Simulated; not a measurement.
# CoCl2 (R-3m): energies of magnetic orders

An exercise on one series of results from a longer session: the logs are not shown, and one member is left open.

Computed with an electronic-structure code (DFT PBE, scalar-relativistic, plane waves, PAW, unless a step's input says otherwise).

The runs add the D3(BJ) dispersion term to the functional named.

### The system as given

The structure is trigonal, space group R-3m (No. 166). Conventional cell: a = 3.499 Å, b = 3.499 Å, c = 17.295 Å, α = 90.00°, β = 90.00°, γ = 120.00°. Around Co (site symmetry -3m) lie 6 Cl at 2.42 Å. Around Cl (site symmetry 3m) lie 3 Co at 2.42 Å.

As a file:

```cif
data_structure
_symmetry_space_group_name_H-M 'R-3m:H'
_symmetry_Int_Tables_number 166
_cell_length_a 3.4993
_cell_length_b 3.4993
_cell_length_c 17.2945
_cell_angle_alpha 90.000
_cell_angle_beta 90.000
_cell_angle_gamma 120.000
_cell_volume 183.40
loop_
_atom_site_label
_atom_site_type_symbol
_atom_site_symmetry_multiplicity
_atom_site_Wyckoff_symbol
_atom_site_fract_x
_atom_site_fract_y
_atom_site_fract_z
_atom_site_occupancy
Co1 Co 3 a 0.00000 0.00000 0.00000 1
Cl1 Cl 6 c 0.00000 0.00000 0.74374 1
```

An earlier run at PBE left this cell at 20.378 Å³/atom and 0.01 GPa (12×12×12 mesh).

Set-up of the first run:

Input file input.yaml:

```yaml
crystal:
  lattice:
    - [1.7496336109, -1.0101514328, 11.5296946486]
    - [0.0, 2.0203028758, 11.5296946477]
    - [-1.7496336109, -1.0101514328, 11.5296946486]
  atoms:
    - { symbol: Co, position: [0.5, 0.5, -0.5], spin: 3.0 }
    - { symbol: Cl, position: [0.3718705744, 0.3718705744, 0.3718705744] }
    - { symbol: Cl, position: [0.1281294256, 0.1281294256, 0.1281294256] }
    - { symbol: Co, position: [1.0, 1.0, 0.0], spin: 3.0 }
    - { symbol: Cl, position: [0.8718705744, 0.8718705744, 0.8718705744] }
    - { symbol: Cl, position: [0.6281294256, 0.6281294256, 0.6281294256] }
basis:
  ecutwfc: 420
  ecutrho_ratio: 4
kpoints:
  mp_grid: { grid: [10, 10, 10] }
hamiltonian:
  xc: pbe
  dispersion: d3bj
scf:
  occupations: { method: gaussian, width: 0.05 }
  lower_state_search: "off"
output:
  forces: true
  stress: true
  eigenvalues: true
  populations: true
magnetization:
  spin_polarized: true
```

On the command line:

```
dft run input.yaml --threads 2 --pin off --max-ram 5120MiB --backend cpu --events-out ev --progress --plain --runs-dir out
```

Among the steps run: Ferromagnetic, larger cell; Antiferromagnetic, propagation vector (0, 0, 3/2); Antiferromagnetic, propagation vector (0, -1/2, 1/2); Antiferromagnetic, propagation vector (-1/2, 0, 1); No spin polarisation.

One of the session's tables, all rows but one given; the rest of the session is left out.

| order | above the lowest (meV/atom) | largest moment (μB) | pressure (GPa) | gap on the mesh (eV) |
| --- | --- | --- | --- | --- |
| ferromagnetic | 1.4 | 2.50 | 0.0 | 0.33 |
| antiferromagnetic, propagation vector (0, 0, 3/2) | 0.0 | 2.49 | -0.1 | 0.35 |
| antiferromagnetic, propagation vector (0, -1/2, 1/2) | ? | ? | ? | ? |
| antiferromagnetic, propagation vector (-1/2, 0, 1) | 7.8 | 2.46 | 0.1 | 0.33 |
| no spin polarisation | 239.7 | 0.00 | -7.5 | 0.00 |

Estimate the missing values for antiferromagnetic, propagation vector (0, -1/2, 1/2).

The run gave: above the lowest (meV/atom): 7.3; largest moment (μB): 2.46; pressure (GPa): 0.0; gap on the mesh (eV): 0.32. In the column «above the lowest (meV/atom)» it lies between ferromagnetic (1.4) and antiferromagnetic, propagation vector (-1/2, 0, 1) (7.8).

The first row is the run of the earlier session that started with parallel moments (-2429.1836 eV/atom). A larger cell is measured against the parallel state in that same cell where that was run, so that mesh errors cancel.

The work goes on in this order: antiferromagnetic, propagation vector (0, 0, 3/2), the lowest.

To keep in mind: Only these orders were tried, at zero temperature; the one found in experiment may not be among them. Warnings in the runs' records: dispersion switch in reach, relaxed geometry near dispersion switch.

Wall-clock times with 3 to 6 atoms in the input, where recorded: PBE+D3(BJ) single point (7 runs), 1.8 to 19 s each; PBE+D3(BJ) cell relaxation (2 runs), 32 to 55 s each. They ran on 2 threads of AMD EPYC 9R45 (Zen 5). Each time covers all that its run computed. The hosts were shared, and the program was a development build.
